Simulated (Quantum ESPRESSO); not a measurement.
# Tuning the work function of Mo(100), part 3 of 8

Aim: how a monolayer of each of several elements shifts the work function of Mo(100).

Quantum ESPRESSO 7.5; plane-wave DFT, PBE, GBRV ultrasoft pseudopotentials.

So far. Step 4 (Ground state, clean face): Inside the slab this potential holds the local part of the pseudopotentials, which can be repulsive at the nuclei; only its value in the vacuum has a meaning of its own. Step 5 (Projections on atomic orbitals, clean face): The atomic orbitals miss 0.1 % of the occupied states; for empty states the projections can miss much more.

### 6. Relaxation with pw.x, S overlayer

System of this step: Mo(100), 5 layers, one monolayer of S on hollow sites. The cell holds 6 atoms: 5 Mo and 1 S. Its edges and angles: a = 3.150 Å, b = 3.150 Å, c = 25.300 Å, α = 90.0°, β = 90.0°, γ = 90.0°. It derives from Mo. Vacuum lies along c.

File S.relax.in:

```
&control
  prefix = 'S.relax'
  outdir = './out'
  pseudo_dir = './pseudo'
  nstep = 40
  forc_conv_thr = 0.001
  calculation = 'relax'
/
&system
  ibrav = 0
  nat = 6
  ntyp = 2
  ecutwfc = 40
  ecutrho = 200
  occupations = 'smearing'
  smearing = 'mv'
  degauss = 0.02
/
&electrons
  conv_thr = 1e-07
  mixing_beta = 0.4
  electron_maxstep = 120
  mixing_mode = 'local-TF'
/
&ions
/
ATOMIC_SPECIES
  Mo  95.9500  mo_pbe_v1.uspp.F.UPF
  S   32.0600  s_pbe_v1.4.uspp.F.UPF
CELL_PARAMETERS angstrom
  3.15000000000000 0.00000000000000 0.00000000000000
  0.00000000000000 3.15000000000000 0.00000000000000
  0.00000000000000 0.00000000000000 25.30000000000000
ATOMIC_POSITIONS crystal
  Mo  0.000000000000 0.000000000000 0.328063241107 0 0 0
  Mo  0.500000000000 0.500000000000 0.390316205534 0 0 0
  Mo  0.000000000000 0.000000000000 0.452569169960 0 0 0
  Mo  0.500000000000 0.500000000000 0.514822134387
  Mo  0.000000000000 0.000000000000 0.577075098814
  S   0.500000000000 0.500000000000 0.629315594118
K_POINTS automatic
  8 8 1 0 0 0
```

Run with:

```bash
$ OMP_NUM_THREADS=1 mpirun -n 4 pw.x -nk 4 -in S.relax.in > S.relax.out
```

Log:

```text
[banner, memory and clock lines left out]
Program PWSCF v.7.5 starts
[...]
Message from routine setup:
[...]
number of electrons       =        76.00
     number of Kohn-Sham states=           46
     kinetic-energy cutoff     =      40.0000  Ry
     charge density cutoff     =     200.0000  Ry
[...]
number of k points=    15  Marzari-Vanderbilt smearing, width (Ry)=  0.0200
[...]
Dense  grid:    80871 G-vectors     FFT dimensions: (  27,  27, 216)
[...]
negative rho (up, down):  5.540E-03 0.000E+00
     Starting wfcs are   69 randomized atomic wfcs
[...]
negative rho (up, down):  2.551E-03 0.000E+00
[...]
estimated scf accuracy    <       4.62477902 Ry
[...]
negative rho (up, down):  9.807E-04 0.000E+00
[...]
estimated scf accuracy    <       1.60686217 Ry
[...]
negative rho (up, down):  4.088E-04 0.000E+00
[...]
estimated scf accuracy    <       0.39019646 Ry
[...]
negative rho (up, down):  1.876E-04 0.000E+00
[...]
estimated scf accuracy    <       0.09445142 Ry
[...]
negative rho (up, down):  9.210E-05 0.000E+00
[...]
estimated scf accuracy    <       0.03729972 Ry
[...]
negative rho (up, down):  5.335E-05 0.000E+00
[...]
estimated scf accuracy    <       0.02391014 Ry
[...]
negative rho (up, down):  5.419E-05 0.000E+00
[...]
estimated scf accuracy    <       0.01407470 Ry
[...]
negative rho (up, down):  8.434E-04 0.000E+00
[...]
estimated scf accuracy    <       0.01914202 Ry
[...]
negative rho (up, down):  4.429E-03 0.000E+00
[...]
estimated scf accuracy    <       0.00587933 Ry
[...]
negative rho (up, down):  1.871E-02 0.000E+00
[...]
estimated scf accuracy    <       0.00560061 Ry
[...]
negative rho (up, down):  1.628E-02 0.000E+00
[...]
estimated scf accuracy    <       0.00192273 Ry
[...]
negative rho (up, down):  1.351E-02 0.000E+00
[...]
estimated scf accuracy    <       0.00103655 Ry
[...]
negative rho (up, down):  9.072E-03 0.000E+00
[...]
estimated scf accuracy    <       0.00098850 Ry
[...]
negative rho (up, down):  6.602E-03 0.000E+00
[...]
estimated scf accuracy    <       0.00012047 Ry
[...]
negative rho (up, down):  6.149E-03 0.000E+00
[...]
estimated scf accuracy    <       0.00002193 Ry
[...]
negative rho (up, down):  5.786E-03 0.000E+00
[...]
estimated scf accuracy    <       0.00000702 Ry
[...]
negative rho (up, down):  5.754E-03 0.000E+00
[...]
estimated scf accuracy    <       0.00000297 Ry
[...]
negative rho (up, down):  5.636E-03 0.000E+00
[...]
estimated scf accuracy    <       0.00000156 Ry
[...]
negative rho (up, down):  5.606E-03 0.000E+00
[...]
estimated scf accuracy    <       0.00000065 Ry
[...]
negative rho (up, down):  5.630E-03 0.000E+00
[...]
estimated scf accuracy    <       0.00000042 Ry
[...]
negative rho (up, down):  5.710E-03 0.000E+00
[...]
estimated scf accuracy    <       0.00000020 Ry
[...]
negative rho (up, down):  5.713E-03 0.000E+00
[...]
the Fermi energy is     4.5680 ev
!    total energy              =    -720.66417546 Ry
     estimated scf accuracy    <       0.00000002 Ry
     smearing contrib. (-TS)   =      -0.00026103 Ry
     internal energy E=F+TS    =    -720.66391443 Ry
[...]
one-electron contribution =   -7197.82050642 Ry
     hartree contribution      =    3602.17036051 Ry
     xc contribution           =    -104.99742975 Ry
     ewald contribution        =    2979.98366123 Ry
     convergence has been achieved in  22 iterations
     negative rho (up, down):  5.713E-03 0.000E+00
[...]
Total force =     0.085297     Total SCF correction =     0.000366
[...]
negative rho (up, down):  5.827E-03 0.000E+00
[...]
negative rho (up, down):  5.766E-03 0.000E+00
[...]
estimated scf accuracy    <       0.00416233 Ry
[...]
negative rho (up, down):  5.712E-03 0.000E+00
[...]
estimated scf accuracy    <       0.00035030 Ry
[...]
negative rho (up, down):  5.649E-03 0.000E+00
[...]
estimated scf accuracy    <       0.00016775 Ry
[...]
negative rho (up, down):  5.604E-03 0.000E+00
[...]
estimated scf accuracy    <       0.00002876 Ry
[...]
negative rho (up, down):  5.591E-03 0.000E+00
[...]
estimated scf accuracy    <       0.00000600 Ry
[...]
negative rho (up, down):  5.595E-03 0.000E+00
[...]
estimated scf accuracy    <       0.00000391 Ry
[...]
negative rho (up, down):  5.609E-03 0.000E+00
[...]
estimated scf accuracy    <       0.00000215 Ry
[...]
negative rho (up, down):  5.634E-03 0.000E+00
[...]
estimated scf accuracy    <       0.00000085 Ry
[...]
negative rho (up, down):  5.669E-03 0.000E+00
[...]
estimated scf accuracy    <       0.00000106 Ry
[...]
negative rho (up, down):  5.717E-03 0.000E+00
[...]
estimated scf accuracy    <       0.00000026 Ry
[...]
negative rho (up, down):  5.750E-03 0.000E+00
[...]
estimated scf accuracy    <       0.00000017 Ry
[...]
negative rho (up, down):  5.831E-03 0.000E+00
[...]
the Fermi energy is     4.5843 ev
!    total energy              =    -720.67070580 Ry
     estimated scf accuracy    <       0.00000008 Ry
     smearing contrib. (-TS)   =       0.00029950 Ry
     internal energy E=F+TS    =    -720.67100530 Ry
[...]
one-electron contribution =   -7191.28424040 Ry
     hartree contribution      =    3598.96319778 Ry
     xc contribution           =    -105.00959235 Ry
     ewald contribution        =    2976.65962966 Ry
     convergence has been achieved in  12 iterations
     negative rho (up, down):  5.831E-03 0.000E+00
[...]
Total force =     0.066596     Total SCF correction =     0.000285
[...]
negative rho (up, down):  5.901E-03 0.000E+00
[...]
negative rho (up, down):  5.873E-03 0.000E+00
[...]
estimated scf accuracy    <       0.00504624 Ry
[...]
negative rho (up, down):  5.844E-03 0.000E+00
[...]
estimated scf accuracy    <       0.00045094 Ry
[...]
negative rho (up, down):  5.814E-03 0.000E+00
[...]
estimated scf accuracy    <       0.00018190 Ry
[...]
negative rho (up, down):  5.792E-03 0.000E+00
[...]
estimated scf accuracy    <       0.00003141 Ry
[...]
negative rho (up, down):  5.787E-03 0.000E+00
[...]
estimated scf accuracy    <       0.00000375 Ry
[...]
negative rho (up, down):  5.787E-03 0.000E+00
[...]
estimated scf accuracy    <       0.00000268 Ry
[...]
negative rho (up, down):  5.787E-03 0.000E+00
[...]
estimated scf accuracy    <       0.00000005 Ry
[...]
negative rho (up, down):  5.797E-03 0.000E+00
[...]
the Fermi energy is     4.6190 ev
!    total energy              =    -720.67814869 Ry
     estimated scf accuracy    <       0.00000002 Ry
     smearing contrib. (-TS)   =       0.00113308 Ry
     internal energy E=F+TS    =    -720.67928177 Ry
[...]
one-electron contribution =   -7179.96909156 Ry
     hartree contribution      =    3593.38480629 Ry
     xc contribution           =    -105.06162605 Ry
     ewald contribution        =    2970.96662954 Ry
     convergence has been achieved in  14 iterations
     negative rho (up, down):  5.797E-03 0.000E+00
[...]
Total force =     0.009995     Total SCF correction =     0.000337
[...]
negative rho (up, down):  5.832E-03 0.000E+00
[...]
negative rho (up, down):  5.837E-03 0.000E+00
[...]
estimated scf accuracy    <       0.00012760 Ry
[...]
negative rho (up, down):  5.842E-03 0.000E+00
[...]
estimated scf accuracy    <       0.00001524 Ry
[...]
negative rho (up, down):  5.847E-03 0.000E+00
[...]
estimated scf accuracy    <       0.00000581 Ry
[...]
negative rho (up, down):  5.849E-03 0.000E+00
[...]
estimated scf accuracy    <       0.00000111 Ry
[...]
negative rho (up, down):  5.849E-03 0.000E+00
[...]
estimated scf accuracy    <       0.00000008 Ry
[...]
negative rho (up, down):  5.848E-03 0.000E+00
[...]
estimated scf accuracy    <       0.00000003 Ry
[...]
negative rho (up, down):  5.848E-03 0.000E+00
[...]
estimated scf accuracy    <       0.00000001 Ry
[...]
negative rho (up, down):  5.829E-03 0.000E+00
[...]
the Fermi energy is     4.6181 ev
!    total energy              =    -720.67824361 Ry
     estimated scf accuracy    <          4.8E-09 Ry
     smearing contrib. (-TS)   =       0.00109722 Ry
     internal energy E=F+TS    =    -720.67934083 Ry
[...]
one-electron contribution =   -7183.46920376 Ry
     hartree contribution      =    3595.12627659 Ry
     xc contribution           =    -105.05975579 Ry
     ewald contribution        =    2972.72334214 Ry
     convergence has been achieved in   8 iterations
     negative rho (up, down):  5.829E-03 0.000E+00
[...]
Total force =     0.007514     Total SCF correction =     0.000187
[...]
negative rho (up, down):  5.873E-03 0.000E+00
[...]
negative rho (up, down):  5.875E-03 0.000E+00
[...]
estimated scf accuracy    <       0.00008033 Ry
[...]
negative rho (up, down):  5.874E-03 0.000E+00
[...]
estimated scf accuracy    <       0.00002190 Ry
[...]
negative rho (up, down):  5.870E-03 0.000E+00
[...]
estimated scf accuracy    <       0.00000801 Ry
[...]
negative rho (up, down):  5.866E-03 0.000E+00
[...]
estimated scf accuracy    <       0.00000114 Ry
[...]
negative rho (up, down):  5.863E-03 0.000E+00
[...]
estimated scf accuracy    <       0.00000020 Ry
[...]
negative rho (up, down):  5.862E-03 0.000E+00
[...]
estimated scf accuracy    <       0.00000003 Ry
[...]
negative rho (up, down):  5.862E-03 0.000E+00
[...]
estimated scf accuracy    <       0.00000001 Ry
[...]
negative rho (up, down):  5.861E-03 0.000E+00
[...]
estimated scf accuracy    <          7.7E-09 Ry
[...]
negative rho (up, down):  5.862E-03 0.000E+00
[...]
estimated scf accuracy    <          3.8E-09 Ry
[...]
negative rho (up, down):  5.862E-03 0.000E+00
[...]
estimated scf accuracy    <          1.5E-09 Ry
[...]
negative rho (up, down):  5.870E-03 0.000E+00
[...]
the Fermi energy is     4.6168 ev
!    total energy              =    -720.67835435 Ry
     estimated scf accuracy    <          6.9E-10 Ry
     smearing contrib. (-TS)   =       0.00105935 Ry
     internal energy E=F+TS    =    -720.67941370 Ry
[...]
one-electron contribution =   -7190.71985845 Ry
     hartree contribution      =    3598.74992831 Ry
     xc contribution           =    -105.06256969 Ry
     ewald contribution        =    2976.35308614 Ry
     convergence has been achieved in  11 iterations
     negative rho (up, down):  5.870E-03 0.000E+00
[...]
Total force =     0.007016     Total SCF correction =     0.000041
[...]
negative rho (up, down):  5.912E-03 0.000E+00
[...]
negative rho (up, down):  5.916E-03 0.000E+00
[...]
estimated scf accuracy    <       0.00010165 Ry
[...]
negative rho (up, down):  5.913E-03 0.000E+00
[...]
estimated scf accuracy    <       0.00003409 Ry
[...]
negative rho (up, down):  5.909E-03 0.000E+00
[...]
estimated scf accuracy    <       0.00000949 Ry
[...]
negative rho (up, down):  5.902E-03 0.000E+00
[...]
estimated scf accuracy    <       0.00000183 Ry
[...]
negative rho (up, down):  5.899E-03 0.000E+00
[...]
estimated scf accuracy    <       0.00000026 Ry
[...]
negative rho (up, down):  5.896E-03 0.000E+00
[...]
estimated scf accuracy    <       0.00000004 Ry
[...]
negative rho (up, down):  5.895E-03 0.000E+00
[...]
estimated scf accuracy    <       0.00000003 Ry
[...]
negative rho (up, down):  5.895E-03 0.000E+00
[...]
estimated scf accuracy    <       0.00000001 Ry
[...]
negative rho (up, down):  5.895E-03 0.000E+00
[...]
estimated scf accuracy    <          7.0E-09 Ry
[...]
negative rho (up, down):  5.897E-03 0.000E+00
[...]
estimated scf accuracy    <          1.9E-09 Ry
[...]
negative rho (up, down):  5.900E-03 0.000E+00
[...]
estimated scf accuracy    <          2.0E-09 Ry
[...]
negative rho (up, down):  5.908E-03 0.000E+00
[...]
the Fermi energy is     4.6180 ev
!    total energy              =    -720.67848912 Ry
     estimated scf accuracy    <          8.9E-10 Ry
     smearing contrib. (-TS)   =       0.00102350 Ry
     internal energy E=F+TS    =    -720.67951262 Ry
[...]
one-electron contribution =   -7200.70937899 Ry
     hartree contribution      =    3603.74326945 Ry
     xc contribution           =    -105.06898792 Ry
     ewald contribution        =    2981.35558483 Ry
     convergence has been achieved in  12 iterations
     negative rho (up, down):  5.908E-03 0.000E+00
[...]
Total force =     0.006863     Total SCF correction =     0.000070
[...]
negative rho (up, down):  5.944E-03 0.000E+00
[...]
negative rho (up, down):  5.944E-03 0.000E+00
[...]
estimated scf accuracy    <       0.00038723 Ry
[...]
negative rho (up, down):  5.938E-03 0.000E+00
[...]
estimated scf accuracy    <       0.00008186 Ry
[...]
negative rho (up, down):  5.929E-03 0.000E+00
[...]
estimated scf accuracy    <       0.00003104 Ry
[...]
negative rho (up, down):  5.918E-03 0.000E+00
[...]
estimated scf accuracy    <       0.00000499 Ry
[...]
negative rho (up, down):  5.916E-03 0.000E+00
[...]
estimated scf accuracy    <       0.00000051 Ry
[...]
negative rho (up, down):  5.913E-03 0.000E+00
[...]
estimated scf accuracy    <       0.00000011 Ry
[...]
negative rho (up, down):  5.913E-03 0.000E+00
[...]
estimated scf accuracy    <       0.00000010 Ry
[...]
negative rho (up, down):  5.914E-03 0.000E+00
[...]
estimated scf accuracy    <       0.00000006 Ry
[...]
negative rho (up, down):  5.914E-03 0.000E+00
[...]
estimated scf accuracy    <       0.00000003 Ry
[...]
negative rho (up, down):  5.919E-03 0.000E+00
[...]
estimated scf accuracy    <       0.00000001 Ry
[...]
negative rho (up, down):  5.921E-03 0.000E+00
[...]
estimated scf accuracy    <          8.9E-09 Ry
[...]
negative rho (up, down):  5.928E-03 0.000E+00
[...]
estimated scf accuracy    <       0.00000001 Ry
[...]
negative rho (up, down):  5.932E-03 0.000E+00
[...]
estimated scf accuracy    <          7.0E-09 Ry
[...]
negative rho (up, down):  5.937E-03 0.000E+00
[...]
estimated scf accuracy    <          6.2E-09 Ry
[...]
negative rho (up, down):  5.941E-03 0.000E+00
[...]
```

Run time: 12 min. Hardware: 4 MPI ranks of Arm Neoverse N1, shared host; peak memory 0.74 GiB; 48 min of CPU time.

Relaxation path:

```tsv
step	energy less that of the first step (eV)	largest force (eV/Å)
1	0.0000	1.5963
2	-0.0889	1.1991
3	-0.1589	0.6574
4	-0.1901	0.2481
5	-0.1914	0.1399
6	-0.1929	0.1586
7	-0.1947	0.1594
8	-0.1970	0.1286
9	-0.1988	0.0566
10	-0.1990	0.0259
11	-0.1990	0.0051
```

The atoms that moved most (Å):

```tsv
atom	dx	dy	dz	length
S6	0.000	0.000	-0.160	0.160
Mo4	0.000	0.000	-0.080	0.080
Mo5	0.000	0.000	0.058	0.058
```

The relaxation lowers the energy by 33 meV an atom. On the free atoms the largest force ends at 0.005 eV/Å.

This step gave:

* free energy: -9805.3346 eV
* Fermi energy: 4.629 eV

(Part 3 of 8 ends here.)

[Logs are printed without paths, hosts, clocks, repeated set-up lines and the standing remarks that a program may print on its own settings, such as how far it seeks lower states.]

[Hosts, paths, dates, database ids (printed as entryN), source tags and the programs' standing remarks are cut or masked in the printed files.]

[Maps of the electrostatic potential energy from the unnamed code leave out the sawtooth potential of an applied field or a dipole correction, so their vacuum need not be flat; planar profiles and work functions include it.]
